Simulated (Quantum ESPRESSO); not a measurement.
Si2W:

```
Si W
1.0
     0.00000    2.87420    2.87420
     2.87420    0.00000    2.87420
     2.87420    2.87420    0.00000
Si W
2 1
Direct
  0.25000 0.25000 0.25000
  0.75000 0.75000 0.75000
  0.00000 0.00000 0.00000
```

The cell was built by a generator and needn't be a form met in nature.

```yaml
Program: Quantum ESPRESSO 7.5
Task: relaxation of cell and atoms
Functional: PBE
Dispersion: D3(BJ)
Potentials_or_basis: PseudoDojo 0.4.1 SR PBEsol standard
Cutoff: 1007 eV
Density_cutoff: 4027 eV
k_mesh: 8 × 8 × 8
Occupations: fermi-dirac, width 0.136 eV
Spin: no spin polarisation
```

At the start: pressure 6.8 GPa; volume 15.83 Å³/atom.

How do energy, volume and symmetry change on relaxing?

Over 12 steps the energy falls by 14.0 meV/atom and the volume is 16.53 Å³/atom (+4.4 %); space group Fm-3m (No. 225, to 0.05 Å).

The path:
```
step  energy change (eV)  largest force (eV/Å)  pressure (GPa)  volume (Å³)
   1              0.0000                0.0000            6.77        47.49
   2             -0.0124                0.0000            5.62        47.81
   3             -0.0294                0.0000            3.59        48.40
   4             -0.0408                0.0000            1.10        49.17
   5             -0.0401                0.0000           -1.39        50.02
   6             -0.0402                0.0000           -1.34        50.00
   7             -0.0405                0.0000           -1.24        49.96
   8             -0.0409                0.0000           -1.10        49.91
   9             -0.0413                0.0000           -0.91        49.84
  10             -0.0417                0.0000           -0.68        49.77
  11             -0.0419                0.0000           -0.43        49.68
  12             -0.0421                0.0000           -0.16        49.59
```

Final structure:
```
Si W
1.0
     0.00000    2.91599    2.91599
     2.91599    0.00000    2.91599
     2.91599    2.91599    0.00000
Si W
2 1
Direct
  0.25000 0.25000 0.25000
  0.75000 0.75000 0.75000
  0.00000 0.00000 0.00000
```

Caveat: the potentials were made for another functional, which shifts forces and pressure; pairwise dispersion overbinds metals, which lowers pressure and volume.

Run time: the PBE+D3(BJ) cell relaxation behind this (3 atoms in its input) took 4.5 min (wall time) on one thread of Intel Xeon 6975P-C (Granite Rapids). The host was shared with other jobs, which can slow a run.
